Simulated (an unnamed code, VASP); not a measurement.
TiAl5: VASP beside the unnamed code

INCAR

```
SYSTEM = TiAl5
ALGO     = Normal         ! electronic algorithm
EDIFF    = 1E-6           ! SCF threshold, eV
EDIFFG   = -0.04          ! ionic threshold
ENCUT    = 600            ! plane-wave cutoff, eV
GGA      = PE             ! functional
IBRION   = 2              ! ionic algorithm
ISIF     = 3              ! what is computed and relaxed
ISMEAR   = 0              ! smearing method
LASPH    = .True.         ! aspherical terms in the spheres
LCHARG   = .False.        ! write CHGCAR
LREAL    = .False.        ! projectors in reciprocal space
LWAVE    = .False.        ! write WAVECAR
NELM     = 100            ! most SCF steps
NSW      = 90             ! ionic steps
PREC     = Accurate       ! precision mode
SIGMA    = 0.1            ! smearing width, eV
```

KPOINTS

```
k-points
0
Gamma
  6 6 4
  0 0 0
```

POSCAR

```
TiAl5
1.0
    5.0290785100      0.0000000000      0.0000000000
   -2.5145392500      4.3553097500      0.0000000000
    0.0000000000      0.0000000000      4.0873307000
Ti Al
1 5
Direct
    0.0000000000      0.0000000000      0.0000000000
    0.0000000000      0.5000000000      0.5000000000
    0.3333333300      0.6666666700      0.0000000000
    0.6666666700      0.3333333300      0.0000000000
    0.5000000000      0.0000000000      0.5000000000
    0.5000000000      0.5000000000      0.5000000000
```

Input for the unnamed code:

```yaml
crystal:
  lattice:
    - [5.02907851, 0.0, 0.0]
    - [-2.51453925, 4.35530975, 0.0]
    - [0.0, 0.0, 4.0873307]
  atoms:
    - { symbol: Ti, position: [0.0, 0.0, 0.0] }
    - { symbol: Al, position: [0.0, 0.5, 0.5] }
    - { symbol: Al, position: [0.33333333, 0.66666667, 0.0] }
    - { symbol: Al, position: [0.66666667, 0.33333333, 0.0] }
    - { symbol: Al, position: [0.5, 0.0, 0.5] }
    - { symbol: Al, position: [0.5, 0.5, 0.5] }
basis:
  ecutwfc: 420
kpoints:
  mp_grid: { grid: [6, 6, 4] }
hamiltonian:
  xc: pbe
scf:
  occupations: { method: gaussian, width: 0.1 }
  lower_state_search: "off"
output:
  forces: true
  stress: true
  eigenvalues: true
relax:
  adjacent_minimum: "off"
  f_tol: 0.04
  max_steps: 70
  cell: { stress_tol: 0.4 }
```

Change from the starting cell: species swapped into the TbCu5 type (P6/mmm, No. 191).

Alike in both runs: task relaxation of cell and atoms; functional PBE; k mesh 6 × 6 × 4; occupations gaussian, width 0.1 eV; no spin polarisation.

|  | VASP | unnamed code |
| --- | --- | --- |
| version | VASP 6.6.1 | unnamed code |
| potentials or method | VASP PAW PBE potentials, release 64 (Ti_sv, Al) | scalar-relativistic, plane waves, PAW |
| plane-wave cutoff (eV) | 600 | 420 |
| valence electrons in the cell | 27 | 27 |

The unnamed code gave:

* gap on the k mesh at the Fermi level, each at its own relaxed structure (eV): none
* relaxed volume (Å³/atom): 17.39
* relaxed cell length with the largest relative difference (Å): 5.238
* energy change over the relaxation (meV/atom): -132

What did VASP give for the same quantities?

gap on the k mesh at the Fermi level, each at its own relaxed structure (eV): none; relaxed volume (Å³/atom): 17.48; relaxed cell length with the largest relative difference (Å): 5.248; energy change over the relaxation (meV/atom): -132.

A gap of «none» marks a metal or a gap that the smearing closes.

Caveats: the k mesh is coarse (spacing up to 0.38 Å⁻¹), so the values aren't converged; the volume moved by over 15 % (VASP).

Cost of the runs:

- unnamed code: 11 s of wall time on 1 thread of an Arm Neoverse V2, started by `dft run input.yaml --threads 1 --pin off --max-ram 2048MiB --backend cpu --events-out ev --progress --plain --runs-dir out`.

Each time is that of a single run on a shared host, so it is rough. The unnamed code's time covers its whole relaxation, of 5 steps. The unnamed code was a development build. These times show the scale of the cost.
